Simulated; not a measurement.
# Structure optimisation: ruthenium, beta-Sn type

All numbers below come from DFT, LDA (PW92), plane waves (420 eV) with PAW, scalar-relativistic. The PAW files were generated under PBE, with cores re-solved for the functional.

k-point mesh 14×14×10, Fermi-Dirac smearing 0.1 eV, no spin polarisation. Cell and atoms relax.

Starting structure:

```yaml
crystal:
  lattice:
    - [-2.3533498774, 2.3533498774, 1.2849290331]
    - [2.3533498774, -2.3533498774, 1.2849290331]
    - [2.3533498774, 2.3533498774, -1.2849290331]
  atoms:
    - { symbol: Ru, position: [0.0, 0.0, 0.0] }
    - { symbol: Ru, position: [0.75, 0.25, 0.5] }
hamiltonian:
  xc: lda
  pseudopotentials:
    kind: paw
    paw:
      Ru: "pseudopotentials/Ru.paw"
basis:
  ecutwfc: 420
  fft_grid_basis: typed
kpoints:
  mp_grid: { grid: [14, 14, 10], shift: [0, 0, 0] }
magnetization:
  spin_polarized: false
scf:
  occupations: { method: fermi_dirac, width: 0.1 }
relax:
  max_steps: 60
  f_tol: 0.01
  cell: {}
```

**Question.** What cell does the relaxation end in?

**Answer.** Cmcm with a = 2.675 Å, b = 7.879 Å, c = 2.659 Å; 14.01 Å³ per atom against 14.23 at the start (-1.6 %).

The cell has left the beta-Sn structure type; it ends in Cmcm.

**Question.** How much energy does the relaxation gain?

**Answer.** 658.9 meV per atom.

The k-point mesh keeps fewer symmetry operations than the starting structure has, so the cell can leave it.

The run behind this (2 atoms in its input) took 71 s (wall time) on 2 threads of Intel Xeon 6975P-C (Granite Rapids). The host was shared, so the time is rough. The program was a development build.
